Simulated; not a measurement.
**⁶⁹Ga nuclear quadrupole resonance in Ga2S3 at a changed volume**

Cell: a COD entry, relaxed with PBE at fixed cell and then changed (volume scaled by 0.94, ions relaxed).

Space group Cc (No. 9); a = 10.8803, b = 6.2645, c = 6.8777 Å, β = 121.17°.

| site | Wyckoff | site symmetry | x | y | z |
| --- | --- | --- | --- | --- | --- |
| Ga1 | 4a | 1 | 0.5408 | 0.9029 | 0.1210 |
| Ga3 | 4a | 1 | 0.1996 | 0.9293 | 0.1156 |
| S5 | 4a | 1 | 0.4869 | 0.5778 | 0.9800 |
| S7 | 4a | 1 | 0.3395 | 0.8917 | 0.5067 |
| S9 | 4a | 1 | 0.6825 | 0.0759 | 0.0095 |

One atom of each set is listed; the run and its k-mesh use a cell of 10 atoms with edges of 6.28, 6.28, 6.88 Å.

Method: Kohn–Sham DFT, PBE, plane waves and PAW, scalar-relativistic, 420 eV cutoff, Γ-centred 8×8×7 k-points, Fermi–Dirac smearing 0.02 eV.

⁶⁹Ga: I = 3/2, Q = 171.0 mb (year-2017 value). Static lattice, zero field.

**Question.** At which frequencies do the ⁶⁹Ga NQR lines lie?

**Answer.** For I = 3/2 there is one line, ν = (|C_Q|/2)(1 + η²/3)^½.

| site | atoms | V_zz (10²¹ V/m²) | C_Q (MHz) | η | line frequencies (MHz) |
| --- | --- | --- | --- | --- | --- |
| Ga1 | 2 | -5.37 | -22.2 | 0.27 | 11.2 |
| Ga3 | 2 | -5.62 | -23.2 | 0.19 | 11.7 |

**Question.** And for ⁷¹Ga (I = 3/2, Q = 107.0 mb) on Ga3?

**Answer.** C_Q scales with Q to -14.5 MHz, with lines at 7.31 MHz.

At Ga1 and Ga3 V_zz points along its shortest bond, to S (within 4°) in each case.

At this changed cell the PBE pressure is 6 GPa.

The relaxation (5 steps) took 97 s of wall time (6 min of CPU time) and 1.5 GiB at its peak, on 4 threads of Intel Xeon Platinum 8488C (Sapphire Rapids) (x86_64; 16 cores open to the job, memory cap 8.0 GiB, no GPU), a shared host with a load of 0.4 a core.
